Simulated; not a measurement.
A relaxed cell of SbPd is given with its symmetry left out. The cell was found from a proposed guess, not taken from experiment.

Level of theory: DFT PBE, scalar-relativistic, plane waves, PAW. Cutoff 420 eV, Γ-centred mesh, Gaussian smearing, no spin polarisation.

```yaml
crystal:
  lattice:
    - [3.41295, 0.00000, 0.00000]
    - [0.00000, 3.41295, 0.00000]
    - [0.00000, 0.00000, 3.41295]
  atoms:
    - { symbol: Sb, position: [0.50000, 0.50000, 0.50000] }
    - { symbol: Pd, position: [0.00000, 0.00000, 0.00000] }
```

Formation energies are uncorrected and refer to the elements' standard structures at the same level.

Task: What space group does it have?

Result: Pm-3m (No. 221), the caesium chloride type. Conventional cell: a = 3.413 Å. Around Sb lie 8 Pd at 2.96 Å and 6 Sb at 3.41 Å; around Pd lie 8 Sb at 2.96 Å and 6 Pd at 3.41 Å.

Task: How far does it lie from the elements in energy?

Result: −0.25 eV/atom.

Task: Is it a metal?

Result: Yes, bands cross the Fermi level on the 14×14×14 mesh.

The last run used a 14×14×14 mesh for its 2-atom cell and Gaussian smearing of 0.10 eV. Spin–orbit coupling, which can matter for Sb, is left out. Symmetry constrained the relaxation, so the result can be a saddle point. Another cell of the same search, in P6_3/mmc, lies 169 meV/atom lower, so this cell isn't the stable form at this level.

Wall time of the runs, where recorded: PBE single point (2 atoms), 7.5 s; PBE cell relaxation (3 runs, 2 to 4 atoms), 15 s to 2.5 min each. They ran on one thread of Intel Xeon at 2.5 GHz (Skylake/Cascade Lake). Each time covers all that its run computed. The hosts were shared, and the program was a development build.
